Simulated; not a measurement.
# Ga3BAs4: start and end of a relaxation

Recipe of this trial structure of Ga3BAs4: species swapped into a database cell of Si3NiP4 (I-42m, No. 121), with Ga on the Si sites, B on the Ni sites and As on the P sites. The dimensions are guesses.

start.xyz

```xyz
8
Lattice="-2.7185 2.7185 5.4530 2.7185 -2.7185 5.4530 2.7185 2.7185 -5.4530" Properties=species:S:1:pos:R:3 pbc="T T T"
Ga    0.0000    0.0000    5.4530
Ga    2.7185    0.0000    2.7265
Ga    0.0000    2.7185    2.7265
B     0.0000    0.0000    0.0000
As   -1.3984    1.3984    4.1596
As    1.3984    1.3984    6.7465
As    1.3984   -1.3984    4.1596
As    1.3201    1.3201    1.2935
```

All numbers below come from an electronic-structure code, DFT PBE, scalar-relativistic, plane waves, PAW. Cutoff 420 eV, Gaussian smearing, Γ-centred meshes. Cell and atoms relax first on a coarse mesh, the cell is then made exact in the group found at 0.06 to 0.08 Å, and last on a converged mesh; the steps can't lower the symmetry of their start. No spin polarisation.

end.xyz

```xyz
8
Lattice="-2.7585 2.7585 5.4754 2.7585 -2.7585 5.4754 2.7585 2.7585 -5.4754" Properties=species:S:1:pos:R:3 pbc="T T T"
Ga    0.0000    0.0000    5.4754
Ga    2.7585    0.0000    2.7377
Ga    0.0000    2.7585    2.7377
B     0.0000    0.0000    0.0000
As   -1.5432    1.5432    4.2194
As    1.5432    1.5432    6.7315
As    1.5432   -1.5432    4.2194
As    1.2153    1.2153    1.2560
```

The symmetry stays I-42m (No. 121). The volume per atom grows by 3.4 %, from 20.1 to 20.8 Å³. The shortest distance goes from 2.27 Å (B–As) to 2.13 Å (B–As).

* Volume per atom: 20.83 Å³
* Density: 5.18 g/cm³
* Formation energy: −0.197 eV/atom
* Gap on the 8×8×8 mesh of the 8-atom cell: 0.66 eV

Energies over the elements count from the elements' standard structures at the same level, with no fitted energy shifts. A negative formation energy is needed for stability but isn't enough: competing phases decide.

The last run used Gaussian smearing of 0.02 eV. Kohn–Sham gaps at this level usually fall short of measured ones. The reference form of As is held partly by dispersion forces, which this level lacks. A later test with randomly moved atoms came back to the same energy, though modes that don't fit the test's cell weren't probed.

Of two of the runs behind this (PBE cell relaxation; inputs of 8 atoms), the shorter took 28 s of wall time and the longer 2.1 min, on one thread of Intel Xeon 6975P-C (Granite Rapids). Launch command: `dft run input.yaml --threads 1 --pin off --max-ram 2560MiB --backend cpu --events-out ev --progress --plain --runs-dir out`. The hosts were shared, so the times are rough. The program was a development build.
